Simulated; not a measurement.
**An added Sb started as a split pair with a Ga atom in zincblende GaSb, 65 atoms, charge −1**

All numbers come from an electronic-structure code (PAW, plane waves, no spin–orbit coupling) at the single k point (¼, ¼, ¼) without its symmetry partners. The atoms were relaxed with PBEsol in a fixed cell; other functionals are single points on those atoms unless said otherwise. The valence top and gap of the host come from its small cell on a dense mesh, with the band extrema sought between the mesh points, lined up by the mean potential, PBEsol gap 0.00 eV, r²SCAN gap 0.48 eV. The charge correction uses an assumed dielectric constant of 15.7.

Cell: a = 12.227 Å, b = 12.227 Å, c = 12.227 Å, α = 90.00°, β = 90.00°, γ = 90.00°.

Nearest atoms after relaxation, from the placed atom (for vacancies from the middle of the vacant sites): Sb at 2.83 Å, Sb at 2.88 Å, Sb at 2.89 Å, Ga at 2.99 Å, Ga at 3.24 Å, Ga at 3.24 Å, Ga at 3.25 Å, Sb at 3.58 Å.

Chemical potentials μ are those of reference phases of the elements at zero temperature by the same functional (the usual solids, diamond for C, grey Sn, and the molecules H2, N2, O2, F2, Cl2, Br2 and S8).

| functional | E(defect) − E(host) − Σ nμ + q·E_VBM (eV) | monopole (eV) | alignment (eV) | formation energy at E_F = VBM (eV) | moment (μB) | wall time, shared host |
| --- | --- | --- | --- | --- | --- | --- |
| PBEsol | 3.41 | 0.11 | -0.21 | 3.31 | 0.0 | 20 s on NVIDIA GB200 (relaxation) |
| r²SCAN | 4.83 | 0.11 | -0.20 | 4.74 | 0.0 | 10 s on NVIDIA GB200 |

Q: How does the monopole term follow by hand for this cubic cell?

A: q²·α·e²/(4πε₀)/(2εL) with the Madelung constant α = 2.837 and e²/4πε₀ = 14.40 eV·Å: 1 × 2.837 × 14.40 / (2 × 15.7 × 12.227) = 0.11 eV.

r²SCAN one-electron levels near the gap (the ten most localised at most), from the host's valence top, not corrected for the charge's images:

```
level (eV)  spin  filling  atoms sharing it  element of the atom with most weight
     -0.27    up     1.00              35.4                                spread
     -0.27  down     1.00              35.4                                spread
      0.63    up     1.00              32.0                                spread
      0.63  down     1.00              32.0                                spread
```

The charge may sit partly in a band of the host, at the cell's one k point and not at the band edge; then the formation energy is too high and the charge correction doesn't apply as it stands.

All elements are taken at their own reference at once; growth conditions shift these energies, within the limits that competing phases set.

One k point and a cell of this size can leave errors of several tenths of an eV in such numbers.
